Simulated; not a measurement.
## Structure optimisation: tantalum, diamond

Theory: DFT, LDA (PW92), plane waves (420 eV) with PAW, scalar-relativistic. (PAW data from PBE, frozen cores regenerated.)

k-point mesh 9×9×9, Fermi-Dirac smearing 0.1 eV, no spin polarisation. Cell and atoms relax.

Starting structure:

```yaml
crystal:
  lattice:
    - [0.00000, 2.89987, 2.89987]
    - [2.89987, 0.00000, 2.89987]
    - [2.89987, 2.89987, 0.00000]
  atoms:
    - { symbol: Ta, position: [0.12500, 0.12500, 0.12500] }
    - { symbol: Ta, position: [0.87500, 0.87500, 0.87500] }
```

What cell does the relaxation end in?

Fd-3m with a = 5.934 Å; 26.12 Å³ per atom against 24.39 at the start (7.1 %).

How much energy does the relaxation gain?

31.5 meV per atom.

Path of the relaxation (the plane waves are chosen anew near the end, which can shift the energy a little):

```json
{"step": "0", "E − E(final) (meV/atom)": "31.45", "V (Å³/atom)": "24.386", "P (GPa)": "6.10", "max force (eV/Å)": "0.000"}
{"step": "1", "E − E(final) (meV/atom)": "3.61", "V (Å³/atom)": "26.704", "P (GPa)": "-1.69", "max force (eV/Å)": "0.000"}
{"step": "2", "E − E(final) (meV/atom)": "0.41", "V (Å³/atom)": "26.165", "P (GPa)": "-0.14", "max force (eV/Å)": "0.000"}
{"step": "3", "E − E(final) (meV/atom)": "0.38", "V (Å³/atom)": "26.118", "P (GPa)": "0.00", "max force (eV/Å)": "0.000"}
{"step": "4", "E − E(final) (meV/atom)": "0.00", "V (Å³/atom)": "26.118", "P (GPa)": "0.02", "max force (eV/Å)": "0.000"}
```

Cost: the run behind this (2 atoms in its input) needed 2.7 s on 2 threads of Arm Neoverse V2. Launch command: `dft run input.yaml --threads 2 --pin off --max-ram 5120MiB --backend cpu --events-out ev --progress --plain --runs-dir out`. The host was shared with other jobs. The program was a development build.
